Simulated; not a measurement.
In₂AsN as one 8-atom ordering (P-4m2) on the zincblende lattice, relaxed with r2SCAN. The symmetry is P-4m2 (No. 115, tetragonal); a = 3.977 Å, c = 10.705 Å in the conventional setting, 21.16 Å³ an atom. Around N lie 4 In at 2.22–2.26 Å; around In lie 4 N at 2.22 Å; around In lie 2 N at 2.26 Å and 2 As at 2.59 Å; around As lie 4 In at 2.58–2.59 Å; around In lie 4 As at 2.58 Å.

```cif
data_structure
_symmetry_space_group_name_H-M 'P-4m2'
_symmetry_Int_Tables_number 115
_cell_length_a 3.9765
_cell_length_b 3.9765
_cell_length_c 10.7046
_cell_angle_alpha 90.000
_cell_angle_beta 90.000
_cell_angle_gamma 90.000
_cell_volume 169.27
loop_
_atom_site_label
_atom_site_type_symbol
_atom_site_symmetry_multiplicity
_atom_site_Wyckoff_symbol
_atom_site_fract_x
_atom_site_fract_y
_atom_site_fract_z
_atom_site_occupancy
N1 N 2 g 0.50000 0.00000 0.09172 1
In1 In 1 b 0.50000 0.50000 0.00000 1
In2 In 2 e 0.00000 0.00000 0.80808 1
As1 As 2 g 0.50000 0.00000 0.65347 1
In3 In 1 c 0.50000 0.50000 0.50000 1
```

The questions ask for values computed with an electronic-structure code on this geometry. Note: simulated data, non-magnetic, for a generated structure that need not be the stable one.

(1) What gap does PBE give, and where are the band edges?

(2) How does the gap change from PBE to PBE+SOC (6×6×4)?

(3) How does the gap change from PBE to r2SCAN (6×6×4)?

(4) What do these levels agree on?

## Answers

(1) With PBE the bands overlap by 0.01 eV (counted from 1, band 46 peaks at Γ and band 47 bottoms out at Γ–Z (0.30 of the way from Γ)): no gap.

(2) PBE+SOC gives an indirect gap of 0.02 eV, from Γ–Z (0.50 of the way from Γ) to Γ–Z (0.30 of the way from Γ); the least direct gap is 0.11 eV at Γ–Z (0.30 of the way from Γ). (With 0.02 eV of smearing so small a gap leaves both edges partly filled, and it could close between the points sampled.)

(3) With r2SCAN the bands overlap by 0.01 eV (counted from 1, band 46 peaks at Γ and band 47 bottoms out at Γ–Z (0.30 of the way from Γ)): no gap.

(4) The levels disagree on the kind of gap: indirect with PBE+SOC; no gap with PBE, r2SCAN.

Only the levels marked +SOC include spin-orbit coupling.

Where an edge lies off the special points, it is a point of the mesh or the k point where a search put PBE's edge or least direct gap, reused for the other functionals, whose own edges may lie a little apart; PBE's own value is read along its path and can be a few hundredths of an eV high.

Small gaps with spin-orbit coupling can be splittings of inverted bands, not the fundamental gap; semilocal functionals often invert bands that the real crystal keeps in order.

Cost: 5 timed runs behind this (inputs of 8 atoms) took 16 to 74 s of wall time each (median 35 s), on 4 threads of Arm Neoverse V2. For example: r2SCAN single point, 16 s; PBE band structure, 19 s; r2SCAN relaxation, 35 s; PBE relaxation, 42 s. Launch command: `dft run input.yaml --threads 4 --pin off --max-ram 6451MiB --backend cpu --events-out ev --progress --plain --runs-dir out`. Each time covers all that its run computed. The hosts were shared with other jobs. The program was a development build.
